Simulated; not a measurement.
# CuS (zincblende): response to moved atoms and strain

How does CuS (zincblende) push back when it is distorted? Each run changes the relaxed cell in one way. This structure was made by substitution into a known type, so it needn't be the compound's stable form.

Program: an electronic-structure code. Level of theory: DFT PBEsol, scalar-relativistic, plane waves, PAW. These are calculated values, not measurements.

### 1 The system as given

It takes space group F-43m (No. 216, cubic). The conventional cell has a = 5.124 Å, b = 5.124 Å, c = 5.124 Å, α = 90.00°, β = 90.00°, γ = 90.00°. Around Cu (site symmetry -43m) lie 4 S at 2.22 Å. S (site symmetry -43m) has 4 Cu at 2.22 Å as nearest neighbours.

Structure file:

```xyz
2
Lattice="0.0000 2.5621 2.5621 2.5621 0.0000 2.5621 2.5621 2.5621 0.0000" Properties=species:S:1:pos:R:3 pbc="T T T"
Cu    0.0000    0.0000    0.0000
S     1.2811    1.2811    1.2811
```

An earlier run at PBEsol left this cell at 16.819 Å³/atom and 0.00 GPa (10×10×10 mesh).

The changes: atom 2 (S) moved 0.05 Å along z; strain e4 = -0.01, atoms carried along.

### 2 Atom 2 (S) moved 0.05 Å along z

The input, input.yaml:

```yaml
crystal:
  lattice:
    - [0.0, 2.5621090174, 2.5621090174]
    - [2.5621090174, 0.0, 2.5621090174]
    - [2.5621090174, 2.5621090174, 0.0]
  atoms:
    - { symbol: Cu, position: [0.0, 0.0, 0.0], spin: 0.05 }
    - { symbol: S, position: [0.2597575864, 0.2597575864, 0.2402424136] }
basis:
  ecutwfc: 420
  ecutrho_ratio: 4
kpoints:
  mp_grid: { grid: [10, 10, 10] }
hamiltonian:
  xc: pbesol
scf:
  occupations: { method: gaussian, width: 0.05 }
  lower_state_search: "off"
output:
  forces: true
  stress: true
  eigenvalues: true
  populations: true
magnetization:
  spin_polarized: true
checkpoint:
  read: start.run
  write: ck
  compress: false
  write_wavefunctions: false
  write_every: 100000
```

start.run holds the converged state of the cell before the atoms were moved.

Launch:

```
> dft run input.yaml --threads 4 --pin off --max-ram 4096MiB --backend cpu --events-out ev --progress --plain --runs-dir out
```

The program printed, cut to the lines that bear on the results:

```text
Warning: checkpoint.read: the run can stay near the saved state's solution: 1 site(s) moved relative to the saved geometry (max |Δs| = 9.758e-3 fractional); the SCF starts from the saved state under `checkpoint.density_extrapolation: transplant`, in force with no word given. A run without [...]
Warning: RAYON_NUM_THREADS=4 ignored (pool sized by the plan → 4); use --threads N
[...]
Pseudopotentials: kind: paw
Pseudopotential: Cu, paw, valence charge 19, recommended cutoff 420 eV (normal), Cu.paw
Pseudopotential: S, paw, valence charge 6, recommended cutoff 420 eV (normal), S.paw
Functional definition: PBEsol
[...]
Crystal: 2 atoms, lattice volume = 33.637 Å³
Basis set: ecut = 420 eV, 645 PW (Γ), exchange–correlation on 50×50×50 points (8 copies of the dense FFT grid, shifted against one another)
Bands: 17, of which v1, the nominal top of the filled ones, is band 13 counted from 1 (12 counted from 0)
Symmetry: 4 space group operations
Space group: Imm2 (ITA 44), of the structure as read, at distance tolerance 3.2e-5 Å
Magnetic group: BNS 44.229 (UNI 327), of the structure as read, at distance tolerance 3.2e-5 Å
k-points: 171 of 1000 (time reversal used)
[...]
Starting moments: Σ|m| = 0.05 μB on 1 of 2 sites; this step starts from the density that it was given
[...]
SCF iter   1: F=—  HF=-7474.100156 eV  |F-HF|=—  |Δ(HF+E_count)|=         —  Δρ=1.61e-3 (↑1.61e-3 ↓1.61e-3)  dr2=2.11e-3  dr2_m=1.68e-12  M=-0.000 μB ∫|m|=0.000 μB  β_m=0.30  ethr=8.44e-6  ⟨swp⟩=2.1  Hψ=39956  notcnv=0
[...]
spin=Collinear: Kerker preconditioning applied to the charge; magnetization (m = ρ↑ − ρ↓) channel mixes plain (no charge-response kernel on spin).
[...]
SCF iter   7: F=-7474.099577 eV  HF=-7474.099577 eV  |F-HF|=2.48e-9  |Δ(HF+E_count)|=   2.96e-8  Δρ=2.03e-6 (↑2.03e-6 ↓2.03e-6)  dr2=7.73e-9  dr2_m=2.14e-16  M=-0.000 μB ∫|m|=0.000 μB  ethr=4.00e-10  ⟨swp⟩=4.1  Hψ=18355  notcnv=0
WARN: the starting moments were not kept: the SCF closed with an absolute magnetisation of 7.4e-9 μB, where they sum to 0.05 μB in size (1 site). That is at most 0.1 of that sum. Measured as dr2_m measures the in/out step, that magnetisation stands 1.1e-17 eV from none, at or under the [...]
SCF converged after 7 iterations
Magnetization: -0.0000 μB (12.5000 up, 12.5000 down)
Absolute magnetization: 0.0000 μB (∫|ρ↑−ρ↓|, with the PAW one-centre terms)
Spin contamination: 0.0000 ħ² per cell (⟨S²⟩ above its minimum at these occupations)
Per-site moments (μB) at R_I (Å): [(1.0400158767107462e-10, 0.9035253438715873), (-9.542866005835447e-10, 0.9035253438715873)]
Free energy (F): -7474.099577 eV
[...]
E sigma→0 (E₀):  -7474.098992 eV
Entropy (-TS):   -0.001170 eV (-0.585 meV/atom)
Fermi energy:    8.681948 eV
[...]
--- Forces (eV/Å), atoms counted from 1 ---
  atom   1  Cu    -0.00000000     0.00000000     0.33148623
  atom   2  S     -0.00000000     0.00000000    -0.33147297
[...]
--- Stress (GPa, compression-positive) ---
        0.147634      -1.803758      -0.000000
       -1.803758       0.147634      -0.000000
       -0.000000      -0.000000       0.086163
  P = ⅓ Tr σ = 0.1271 GPa (1.271 kbar)
--- Band table (eV; the first three rows and the last of 342) ---
  k-point 0 ↑: bands = ["-103.6026", "-61.1514", "-61.1235", "-61.0947", "-5.3642", "4.2109", "4.2996", "4.3981", "5.9773", "5.9830", "10.0135", "10.0501", "10.0711", "12.2201", "15.8355", "15.8397", "15.8433"]
[...]
--- Löwdin populations: 2 sites ---
  site symbol       q [e]    m [muB]
     0     Cu     18.2264     0.0000
     1      S      6.5717    -0.0000
  spilling = 0.008073 (of n_electrons = 25.000000)
```

It took 6.1 s on 4 threads of an Arm CPU, shared host; peak memory 0.49 GiB.

In short: volume 16.819 Å³/atom, pressure 0.13 GPa, a metal on this mesh, no moment left.

Forces on the atoms, as numbers:

```csv
atom,x (eV/Å),y (eV/Å),z (eV/Å)
Cu1,0.000,0.000,0.331
S2,0.000,0.000,-0.331
```

### 3 Strain e4 = -0.01, atoms carried along

The input, input.yaml:

```yaml
crystal:
  lattice:
    - [0.0, 2.5492984723, 2.5492984723]
    - [2.5621090174, -0.0128105451, 2.5621090174]
    - [2.5621090174, 2.5621090174, -0.0128105451]
  atoms:
    - { symbol: Cu, position: [0.0, 0.0, 0.0], spin: 0.05 }
    - { symbol: S, position: [0.25, 0.25, 0.25] }
basis:
  ecutwfc: 420
  ecutrho_ratio: 4
kpoints:
  mp_grid: { grid: [10, 10, 10] }
hamiltonian:
  xc: pbesol
scf:
  occupations: { method: gaussian, width: 0.05 }
output:
  forces: true
  stress: true
  eigenvalues: true
  populations: true
magnetization:
  spin_polarized: true
```

Launch:

```
> dft run input.yaml --threads 4 --pin off --max-ram 4096MiB --backend cpu --events-out ev --progress --plain --runs-dir out
```

The program printed, cut to the lines that bear on the results:

```text
Warning: RAYON_NUM_THREADS=4 ignored (pool sized by the plan → 4); use --threads N
[...]
[... 4 set-up lines as earlier in the session ...]
[...]
Crystal: 2 atoms, lattice volume = 33.637 Å³
Basis set: ecut = 420 eV, 645 PW (Γ), exchange–correlation on 50×50×50 points (8 copies of the dense FFT grid, shifted against one another)
Bands: 17, of which v1, the nominal top of the filled ones, is band 13 counted from 1 (12 counted from 0)
[... 2 set-up lines as earlier in the session ...]
Magnetic group: BNS 44.229 (UNI 327), of the structure as read, at distance tolerance 3.2e-5 Å
k-points: 171 of 1000 (time reversal used)
[...]
Starting moments: Σ|m| = 0.05 μB on 1 of 2 sites
[...]
WARN: the starting moments were not kept: the SCF closed with an absolute magnetisation of 2.0e-6 μB, where they sum to 0.05 μB in size (1 site). That is at most 0.1 of that sum. Measured as dr2_m measures the in/out step, that magnetisation stands 1.2e-12 eV from none, at or under the [...]
Spin contamination: 0.0000 ħ² per cell (⟨S²⟩ above its minimum at these occupations)
Per-site moments (μB) at R_I (Å): [(-3.2082320719427296e-7, 0.9122278723606181), (-8.764344268142688e-7, 0.9122278723606181)]
Free energy (F): -7474.106966 eV
[...]
E sigma→0 (E₀):  -7474.106325 eV
Entropy (-TS):   -0.001284 eV (-0.642 meV/atom)
Fermi energy:    8.682642 eV
[...]
--- Forces (eV/Å), atoms counted from 1 ---
  atom   1  Cu    -0.07295114     0.00000000    -0.00000000
  atom   2  S      0.07295113     0.00000000    -0.00000000
[...]
--- Stress (GPa, compression-positive) ---
        0.008883      -0.000000       0.000000
       -0.000000       0.007824       0.710715
        0.000000       0.710715       0.007824
  P = ⅓ Tr σ = 0.0082 GPa (0.082 kbar)
--- Band table (eV; the first three rows and the last of 342) ---
  k-point 0 ↑: bands = ["-103.5994", "-61.1277", "-61.1200", "-61.1120", "-5.3620", "4.3012", "4.3059", "4.3112", "5.9818", "5.9819", "10.0329", "10.0501", "10.0690", "12.2131", "15.7525", "15.8355", "15.9157"]
[...]
--- Löwdin populations: 2 sites ---
  site symbol       q [e]    m [muB]
     0     Cu     18.2261    -0.0000
     1      S      6.5720    -0.0000
  spilling = 0.008076 (of n_electrons = 25.000000)
```

It took 8.9 s on 4 threads of an Arm CPU, shared host; peak memory 0.5 GiB.

This gives: volume 16.818 Å³/atom, pressure 0.01 GPa, metallic, no moment left.

Forces on the atoms, as numbers:

```csv
atom,x (eV/Å),y (eV/Å),z (eV/Å)
Cu1,-0.073,0.000,0.000
S2,0.073,0.000,0.000
```

### 4 Results

| change | change of free energy (meV/atom) | largest force (eV/Å) | largest change of stress (GPa) |
| --- | --- | --- | --- |
| atom 2 (S) moved 0.05 Å along z | 4.07 | 0.331 | 1.80 |
| strain e4 = -0.01, atoms carried along | 0.37 | 0.073 | 0.71 |

Moving atom 2 by 0.05 Å meets a restoring force of 0.331 eV/Å along the move, a force constant of about 6.6 eV/Å². The strain e4 = -0.01 changes that stress component by +0.71 GPa (compression positive), a ratio of 71 GPa; that is a secant over a finite strain with the atoms carried along, not the elastic constant. No change lowers the energy by more than 0.5 meV/atom; other distortions weren't tried. A run loses the moments it was seeded with; other starts can end magnetic.
